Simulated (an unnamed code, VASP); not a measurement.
# One calculation of InP, two programs

The input INCAR:

```
  ALGO = Fast
  EDIFF = 1E-6
  ENCUT = 520
  GGA = PS
  ISIF = 2
  ISMEAR = 0
  LASPH = True
  LCHARG = False
  LREAL = False
  LWAVE = False
  NBANDS = 26
  NELM = 100
  PREC = Accurate
  SIGMA = 0.1
```

File KPOINTS:

```
k-points
0
Gamma
  6 6 4
```

File POSCAR:

```
InP
1.0
    4.1500000000      0.0000000000      0.0000000000
   -2.0750000000      3.5940054000      0.0000000000
    0.0000000000      0.0000000000      6.8000000000
In P
2 2
Direct
    0.3333333000      0.6666667000      0.0000000000
    0.6666667000      0.3333333000      0.5000000000
    0.3333333000      0.6666667000      0.3770000000
    0.6666667000      0.3333333000      0.8770000000
```

Input for the unnamed code:

```yaml
crystal:
  lattice:
    - [4.15, 0.0, 0.0]
    - [-2.075, 3.5940054, 0.0]
    - [0.0, 0.0, 6.8]
  atoms:
    - { symbol: In, position: [0.3333333, 0.6666667, 0.0] }
    - { symbol: In, position: [0.6666667, 0.3333333, 0.5] }
    - { symbol: P, position: [0.3333333, 0.6666667, 0.377] }
    - { symbol: P, position: [0.6666667, 0.3333333, 0.877] }
basis:
  ecutwfc: 420
kpoints:
  mp_grid: { grid: [6, 6, 4] }
hamiltonian:
  xc: pbesol
  pseudopotentials: { kind: paw, paw: { folder: soft_1 } }
scf:
  occupations: { method: gaussian, width: 0.1 }
output:
  forces: true
  stress: true
  eigenvalues: true
```

The cell was built by a generator and needn't be a form met in nature.

Alike in both runs: task single point; functional PBEsol; k mesh 6 × 6 × 4; occupations gaussian, width 0.1 eV; no spin polarisation.

|  | VASP | unnamed code |
| --- | --- | --- |
| version | VASP 6.6.1 | unnamed code |
| potentials or method | VASP PAW PBE potentials, release 64 (In_d, P) | scalar-relativistic, plane waves, PAW |
| plane-wave cutoff (eV) | 520 | 420 |
| valence electrons in the cell | 36 | 36 |

|  | VASP | unnamed code | unnamed code less VASP |
| --- | --- | --- | --- |
| gap on the k mesh at the Fermi level (eV) | 0.66 | 0.66 | -0.002 |
| least direct gap on the mesh (eV) | 0.66 | 0.66 | -0.002 |
| pressure (GPa) | 0.0 | 0.1 | +0.05 |
| largest component of the traceless stress (GPa) | 0.36 | 0.36 | +0.006 |
| rms of the force components (eV/Å) | 0.064 | 0.065 | +0.0006 |

Atom by atom the forces differ by 0.001 eV/Å (rms over components). The functional is the same, so the differences come from potentials, cutoffs and numerics. The unnamed code warned: «pseudo_functional_mismatch».

Caveats: the PAW data sets were made with another functional, which shifts forces and pressure a little (VASP); spin-orbit coupling is left out, which moves the levels of the heavy elements.

Cost of the runs:

- unnamed code: 2.2 s of wall time on 4 threads of an Arm Neoverse V2, started by `dft run input.yaml --threads 4 --pin off --max-ram 12288MiB --backend cpu --events-out ev --progress --plain --runs-dir out`.

Each time is that of a single run on a shared host, so it is rough. A run may also have computed things that aren't shown. The unnamed code was a development build. These times show the scale of the cost.
